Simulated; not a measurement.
## What DFT gives for Al₃Ga₂Ag₂

```xyz
7
Lattice="3.5804 3.6483 -0.0288 4.0611 -4.1300 0.3134 3.5057 -0.0238 -4.3862" Properties=species:S:1:pos:R:3 pbc="T T T"
Al    5.4869   -2.6280   -3.3969
Al    3.6015    2.4667   -1.3099
Ga    7.3261    0.5167   -4.2752
Ga    5.6287   -1.0656   -1.8004
Al    5.5139    0.4484   -3.1968
Ag    7.2170   -3.4915   -3.9122
Ag    5.5079    3.0625   -2.0380
```

Method: r2SCAN, no spin polarisation; PAW, plane waves to 500 eV, 4×4×4 (shifted by 0.5, 0, 0 steps) mesh, fermi-dirac occupations (width 0.0192 eV), atoms fixed.

Q: Which element gives electrons and which takes them?

A: Bader charges in e: Al +1.56 to +1.81, Ga -1.64 to -1.50, Ag -1.22 to -0.77. In the mean Al gives up most and Ga takes most.

Q: Which atom feels the largest force, and which way?

A: The largest is on Ag6: 6.20 eV/Å, components (5.78, -1.64, -1.54). It makes 170° with the line to a nearest neighbour, Al1 at 2.00 Å, pointing away from it.

Q: Is it stable against the elements?

A: 1.34 eV an atom against the elements' usual phases (free molecules for gases, crystals otherwise, with no correction for O₂ or N₂), so at this geometry it isn't bound against them. Relaxing would lower it.

Q: Metal or insulator?

A: It is a metal, with about 2.9 states/eV a cell as the mean within 0.25 eV of the Fermi level, mostly Al p (40 %) and Ga p (35 %).

Q: Is the cell too large or too small?

A: The pressure is 28.0 GPa (compression positive), so with the atoms held at these fractions the cell would first expand; the forces are large, so a full relaxation may end otherwise. The principal stresses 14.7, 22.0, 47.2 GPa differ, so its shape would change too.

Origin: a cell with a point defect, so it need not be a known compound. Caveats: the k mesh is coarse if the cell is a metal; atoms or cell far from equilibrium.

The run behind this (7 atoms in its input) needed 2.2 min of wall time on 2 threads (processor not recorded). The program was a development build.
